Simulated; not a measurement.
This is a relaxation of cell and atoms with a PAW code on PtSSe as a Janus 1T monolayer; the level of theory is r2SCAN. It starts from the PBE minimum.

```yaml
crystal:
  lattice:
    - [3.660440057, 0.0, 0.0]
    - [-1.8302200285, 3.1700340784, 0.0]
    - [0.0, 0.0, 29.8735123864]
  atoms:
    - { symbol: Pt, position: [0.0, 0.0, 0.3027295048] }
    - { symbol: S, position: [0.3333333333, 0.6666666667, 0.3430621048] }
    - { symbol: Se, position: [0.6666666667, 0.3333333333, 0.2580190857] }
  periodic: [true, true, false]
kpoints:
  mp_grid: { grid: [12, 12, 1] }
hamiltonian:
  xc: r2scan
scf:
  occupations: { method: fermi_dirac, width: 0.02 }
relax:
  f_tol: 0.005
  cell: {}
```

The trajectory has 6 recorded frames, each with positions in Å and forces in eV/Å. The last, and any step after a large change of cell, is solved on a basis re-selected at its cell; pressure is positive in compression.

Step 1: energy 0.0 meV/atom from step 1, largest force component 0.191 eV/Å
```xyz
3
Lattice="3.6604 0.0000 0.0000 -1.8302 3.1700 0.0000 0.0000 0.0000 29.8735" Properties=species:S:1:pos:R:3:forces:R:3 pbc="T T F"
Pt    0.0000    0.0000    9.0436    0.0000    0.0000   -0.0996
S     0.0000    2.1134   10.2485    0.0000    0.0000   -0.0915
Se    1.8302    1.0567    7.7079    0.0000    0.0000    0.1911
```

Step 2: energy -3.8 meV/atom from step 1, largest force component 0.127 eV/Å
```xyz
3
Lattice="3.6215 0.0000 0.0000 -1.8108 3.1363 0.0000 0.0000 0.0000 29.8735" Properties=species:S:1:pos:R:3:forces:R:3 pbc="T T F"
Pt    0.0000    0.0000    9.0369    0.0000    0.0000    0.1270
S     0.0000    2.0909   10.2572    0.0000    0.0000   -0.0091
Se    1.8108    1.0454    7.7058    0.0000    0.0000   -0.1176
```

Step 3: energy -4.0 meV/atom from step 1, largest force component 0.026 eV/Å
```xyz
3
Lattice="3.6181 0.0000 0.0000 -1.8090 3.1333 0.0000 0.0000 0.0000 29.8735" Properties=species:S:1:pos:R:3:forces:R:3 pbc="T T F"
Pt    0.0000    0.0000    9.0418    0.0000    0.0000   -0.0028
S     0.0000    2.0889   10.2627    0.0000    0.0000   -0.0228
Se    1.8090    1.0444    7.6955    0.0000    0.0000    0.0263
```

Step 4: energy -4.0 meV/atom from step 1, largest force component 0.018 eV/Å
```xyz
3
Lattice="3.6199 0.0000 0.0000 -1.8100 3.1349 0.0000 0.0000 0.0000 29.8735" Properties=species:S:1:pos:R:3:forces:R:3 pbc="T T F"
Pt    0.0000    0.0000    9.0422    0.0000    0.0000   -0.0183
S     0.0000    2.0900   10.2589    0.0000    0.0000    0.0181
Se    1.8100    1.0450    7.6989    0.0000    0.0000    0.0001
```

Step 5: energy -4.0 meV/atom from step 1, largest force component 0.000 eV/Å
```xyz
3
Lattice="3.6196 0.0000 0.0000 -1.8098 3.1346 0.0000 0.0000 0.0000 29.8735" Properties=species:S:1:pos:R:3:forces:R:3 pbc="T T F"
Pt    0.0000    0.0000    9.0416    0.0000    0.0000    0.0000
S     0.0000    2.0898   10.2601    0.0000    0.0000    0.0001
Se    1.8098    1.0449    7.6983    0.0000    0.0000    0.0000
```

Step 6: energy -3.9 meV/atom from step 1, largest force component 0.000 eV/Å
```xyz
3
Lattice="3.6196 0.0000 0.0000 -1.8098 3.1346 0.0000 0.0000 0.0000 29.8735" Properties=species:S:1:pos:R:3:forces:R:3 pbc="T T F"
Pt    0.0000    0.0000    9.0416    0.0000    0.0000   -0.0002
S     0.0000    2.0898   10.2601    0.0000    0.0000    0.0003
Se    1.8098    1.0449    7.6983    0.0000    0.0000   -0.0001
```

The walk took 5 steps and changed the area by -2.2 %. The last SCF, on a fresh basis, lies 3.9 meV an atom below the first. At the end: in-plane lattice: a = 3.620 Å, b = 3.620 Å, γ = 120.0°; thickness between the outer nuclei 2.56 Å. Pt is surrounded by 3 S at 2.42 Å and 3 Se at 2.48 Å; S is surrounded by 3 Pt at 2.42 Å; Se is surrounded by 3 Pt at 2.48 Å.

It took 7 s on 1 × NVIDIA H100 80GB HBM3 with 2 threads of AMD EPYC 7R13 Processor (Zen 3) (shared host), load about 2.3 per core; peak host memory 1.4 GiB.

The calculation is spin-unpolarised, and the structure need not be a phase that has been made.
